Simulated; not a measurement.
# CdSnAs2: the cell at several levels of theory

One table from this session's results is given with a row withheld; the runs are named, their logs left out.

Code: an electronic-structure code. PAW datasets, plane waves, zero pressure. (Calculated; spin-unpolarised; the phase may be known or hypothetical.)

### The system as given

The symmetry is P3m1 (No. 156, trigonal); a = 4.202 Å, c = 6.861 Å in the conventional setting, 26.23 Å³ an atom. Near Cd stand 4 As at 2.57 Å; near Sn stand 4 As at 2.57 Å; near As stand 3 Sn at 2.57 Å and 1 Cd at 2.57 Å; near As stand 3 Cd at 2.57 Å and 1 Sn at 2.57 Å.

Structure file:

```cif
data_structure
_symmetry_space_group_name_H-M 'P 1'
_symmetry_Int_Tables_number 1
_cell_length_a 4.2018
_cell_length_b 4.2018
_cell_length_c 6.8615
_cell_angle_alpha 90.000
_cell_angle_beta 90.000
_cell_angle_gamma 120.000
_cell_volume 104.91
loop_
_atom_site_label
_atom_site_type_symbol
_atom_site_fract_x
_atom_site_fract_y
_atom_site_fract_z
_atom_site_occupancy
Cd1 Cd 0.33333 0.66667 0.00000 1
Sn1 Sn 0.66667 0.33333 0.50000 1
As1 As 0.33333 0.66667 0.37500 1
As2 As 0.66667 0.33333 0.87500 1
```

Set-up of the first run:

Contents of input.yaml:

```yaml
crystal:
  lattice:
    - [4.2017730551, 0.0, 0.0]
    - [-2.1008865276, 3.6388422067, 0.0]
    - [0.0, 0.0, 6.861495399]
  atoms:
    - { symbol: Cd, position: [0.3333333333, 0.6666666667, 0.0] }
    - { symbol: Sn, position: [0.6666666667, 0.3333333333, 0.5] }
    - { symbol: As, position: [0.3333333333, 0.6666666667, 0.375] }
    - { symbol: As, position: [0.6666666667, 0.3333333333, 0.875] }
kpoints:
  mp_grid: { grid: [6, 6, 4] }
hamiltonian:
  xc: pbe
scf:
  occupations: { method: fermi_dirac, width: 0.02 }
relax:
  f_tol: 0.005
  cell: {}
output:
  write_density: true
  write_potential: true
  elf: true
  volumetric_format: npy
```

Started as:

```
$ dft run input.yaml --threads 2 --pin off --max-ram 2211MiB --backend cpu --events-out ev --progress --plain --runs-dir out
```

Steps of the session up to this table: Relaxation with PBE; Relaxing with r2SCAN; Relaxing with PBEsol; LDA: cell and atoms; Relaxation with HSE06.

One of the session's tables, all rows but one given; the rest of the session is left out.

| level | a (Å) | c (Å) | volume (Å³/atom) |
| --- | --- | --- | --- |
| PBE | 4.383 | 7.150 | 29.731 |
| r2SCAN | ? | ? | ? |
| PBEsol | 4.308 | 7.012 | 28.180 |
| LDA | 4.262 | 6.940 | 27.299 |
| HSE06 | 4.330 | 7.077 | 28.734 |

Q: Estimate the row for r2SCAN from the others.

As computed: a (Å): 4.330; c (Å): 7.076; volume (Å³/atom): 28.724.

The first relaxation changed the volume by +13.4 % from the start. LDA gives the smallest cell and PBE the largest; they differ by 8.9 % in volume, a mean of 2.9 % in length. The meshes differ: PBE 6×6×4, r2SCAN 6×6×4, PBEsol 6×6×4, LDA 6×6×4, HSE06 6×6×2.

Limits of these values: Warnings in the runs' records: filled band counts differ across k points.

Wall times with 4 atoms in the input: PBEsol relaxation, 63 s; LDA relaxation, 70 s; PBE relaxation, 71 s; r2SCAN relaxation, 1.7 min; HSE06 relaxation, 12 min. They ran on 2 threads of Intel Xeon at 2.5 GHz (Skylake/Cascade Lake). The times give a sense of scale, and aren't a controlled comparison. The hosts were shared, so the times are rough. The program was a development build.
